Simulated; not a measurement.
Theory: DFT PBE, scalar-relativistic, plane waves, PAW. All cells share a 420 eV cutoff and Γ-centred k meshes spaced about 0.3 Å⁻¹ or finer (0.25 for metals, 2π included). No spin polarisation.

Relaxed forms of ZnCdTeS4:

Cell 1.

```
CELL_PARAMETERS angstrom
3.95727 0.00000 0.00000
-1.97864 3.42710 0.00000
0.00000 0.00000 11.78510
ATOMIC_POSITIONS crystal
Zn 0.33333 0.66667 0.04887
Cd 0.66667 0.33333 0.33879
Te 0.33333 0.66667 0.65673
S 0.66667 0.33333 0.77985
S 0.33333 0.66667 0.25638
S 0.00000 0.00000 0.99454
S 0.00000 0.00000 0.52184
```

Cell 2.

```
CELL_PARAMETERS angstrom
-3.81187 3.83471 5.52361
3.81187 -3.83471 5.52361
3.81187 3.83471 -5.52361
ATOMIC_POSITIONS crystal
Zn 0.89769 0.64769 0.25000
Zn 0.10231 0.35231 0.75000
Cd 0.50000 0.00000 0.00000
Cd 0.50000 0.50000 0.50000
Te 0.50000 0.00000 0.50000
Te 0.00000 0.00000 0.00000
S 0.26709 0.75789 0.50921
S 0.25132 0.24211 0.00921
S 0.24810 0.24998 0.50187
S 0.75190 0.75002 0.49813
S 0.24810 0.74623 0.99813
S 0.74868 0.75789 0.99079
S 0.73291 0.24211 0.49079
S 0.75190 0.25377 0.00187
```

Cell 3.

```
CELL_PARAMETERS angstrom
-2.90438 2.90438 5.54537
2.90438 -2.90438 5.54537
2.90438 2.90438 -5.54537
ATOMIC_POSITIONS crystal
Zn 0.25000 0.75000 0.50000
Cd 0.00000 0.00000 0.00000
Te 0.50000 0.50000 0.00000
S 0.60717 0.61341 0.50234
S 0.89516 0.39283 0.00623
S 0.11107 0.10484 0.49766
S 0.38659 0.88893 0.99377
```

Problem. Order them by Kohn–Sham gap, widest first, and say which is lowest in energy.

Solution. Gaps on the mesh: 0.98 eV for cell 3, 0.65 eV for cell 2, none for cell 1. Lowest in energy is cell 2; cell 1 lies 38 meV/atom higher and cell 3 lies 73 meV/atom higher. The widest gap doesn't belong to the lowest form. Counting S atoms around Cd, Te and Zn (those within 1.25 times the shortest such distance or 1.15 times the sum of covalent radii, 1.27 where that leaves under three): cell 1 (P3m1, 22.8 Å³/atom) has Zn 4, Cd 3, Te 6; cell 2 (Imma, 23.1 Å³/atom) has Zn 4, Cd 6, Te 6; cell 3 (I-4, 26.7 Å³/atom) has Zn 4, Cd 4, Te 4.

Gaps are read on each cell's k mesh and can be smaller between its points; Kohn–Sham gaps at this level usually fall short of measured ones, and a small gap can close altogether. No dispersion correction is applied, so the spacing and binding between layers, chains or molecules are poorly described (P3m1), and this can change margins and order among such cells. Spin–orbit coupling, which can matter for Te, is left out. The zero gap of P3m1 may come from the functional, which often closes small gaps. With atoms moved at random, cell 1 (by 22 meV/atom) fell into a lower structure. Cell 2 and cell 3 had no clear such test and can be saddle points. Some structure types and database cells were kept out of the candidates from the start, so a known form may be missing.

Run times: 3 of the runs behind this (PBE cell relaxation; inputs of 7 to 14 atoms) took 4.4 to 7.8 min of wall time each, on one thread of Arm Neoverse V2. Launch command: `dft run input.yaml --threads 1 --pin off --max-ram 2560MiB --backend cpu --events-out ev --progress --plain --runs-dir out`. The hosts were shared, so the times are rough. The program was a development build.
